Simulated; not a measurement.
ZnCd₃S₄: rattling a relaxed structure

The structure comes from a generated guess, relaxed at this level; another structure or a mixture of phases may lie lower.

The calculation used DFT PBE, scalar-relativistic, plane waves, PAW. Settings: cutoff 420 eV, Γ-centred mesh 8×8×8 on the computed 8-atom cell, Gaussian smearing of 0.02 eV; no spin polarisation.

The cell below (8 atoms, space group I-42m (No. 121)) is relaxed within its symmetry.

```cif
data_structure
_symmetry_space_group_name_H-M 'P 1'
_symmetry_Int_Tables_number 1
_cell_length_a 7.0994
_cell_length_b 7.0994
_cell_length_c 7.0994
_cell_angle_alpha 131.735
_cell_angle_beta 131.735
_cell_angle_gamma 70.648
_cell_volume 195.20
loop_
_atom_site_label
_atom_site_type_symbol
_atom_site_fract_x
_atom_site_fract_y
_atom_site_fract_z
_atom_site_occupancy
Zn1 Zn 0.50000 0.50000 0.00000 1
Cd1 Cd 0.75000 0.25000 0.50000 1
Cd2 Cd 0.25000 0.75000 0.50000 1
Cd3 Cd 0.00000 0.00000 0.00000 1
S1 S 0.38335 0.85382 0.00000 1
S2 S 0.85382 0.38335 0.00000 1
S3 S 0.61665 0.61665 0.47047 1
S4 S 0.14618 0.14618 0.52953 1
```

For the test it was strained at random (σ = 1.5 % a component), the atoms were moved at random (σ = 0.10 Å), and all was relaxed again on a coarse 4×4×4 mesh (in the run’s order of axes) with 0.10 eV smearing, with no symmetry imposed.

Question: What happens?

Answer: It returns, within 1 meV/atom of the unmoved cell on that mesh and with the same symmetry when read at 0.1 Å. No instability shows in this cell; modes of other wave vectors, which need another repeat, aren't tested.

Wall times with 8 atoms in the input, where recorded: PBE single point, 2.7 s; PBE cell relaxation (2 runs), 30 to 49 s each. They ran on 4 threads of Intel Xeon Platinum 8259CL (Skylake/Cascade Lake). Launch command: `dft run input.yaml --threads 4 --pin off --max-ram 8192MiB --backend cpu --events-out ev --progress --plain --runs-dir out`. Each time covers all that its run computed. The hosts were shared, so the times are rough. The program was a development build.
